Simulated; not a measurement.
Level of theory: DFT PBE, scalar-relativistic, plane waves, PAW. Cutoff 420 eV, Γ-centred meshes of about 0.25 Å⁻¹ or finer for metals and 0.3 Å⁻¹ for insulators (2π included), Gaussian smearing. No spin polarisation.

A search over trial structures of RbIn3Cl4 gave this relaxed cell.

```
CELL_PARAMETERS angstrom
-3.25910 3.25910 6.51841
3.25910 -3.25910 6.51841
3.25910 3.25910 -6.51841
ATOMIC_POSITIONS crystal
Rb 0.00000 0.00000 0.00000
In 0.25000 0.75000 0.50000
In 0.50000 0.50000 0.00000
In 0.75000 0.25000 0.50000
Cl 0.00000 0.50000 0.50000
Cl 0.25368 0.25368 0.00000
Cl 0.50000 0.00000 0.50000
Cl 0.74632 0.74632 0.00000
```

Wave vectors count in units of this cell's reciprocal vectors.

Question: Is it a true minimum?

Answer: No. The phonons on a 2×2×2 q mesh of the computed 8-atom cell go imaginary, to 57i cm⁻¹ at q = (-0.50, -0.50, -0.50). A kick in a repeat of the cell lowered it by 40 meV/atom on a coarse mesh, into P1, which no converged run confirmed. Rb is surrounded by 6 Cl at 3.26–3.31 Å; around In on a site of symmetry -4m2 lie 6 Cl at 3.26 Å; In on a site of symmetry 4/mmm has 6 Cl at 3.21–3.26 Å; Cl on a site of symmetry mmm has 2 Rb at 3.26 Å and 4 In at 3.26 Å; 1 more site not described.

Wall times, where recorded: PBE cell relaxation (8 atoms), 1.9 min on one thread; PBE phonon run, 49 min on 3 threads. They ran on Arm Neoverse V1. The times give a sense of scale, and aren't a controlled comparison. The hosts were shared with other jobs. The program was a development build.
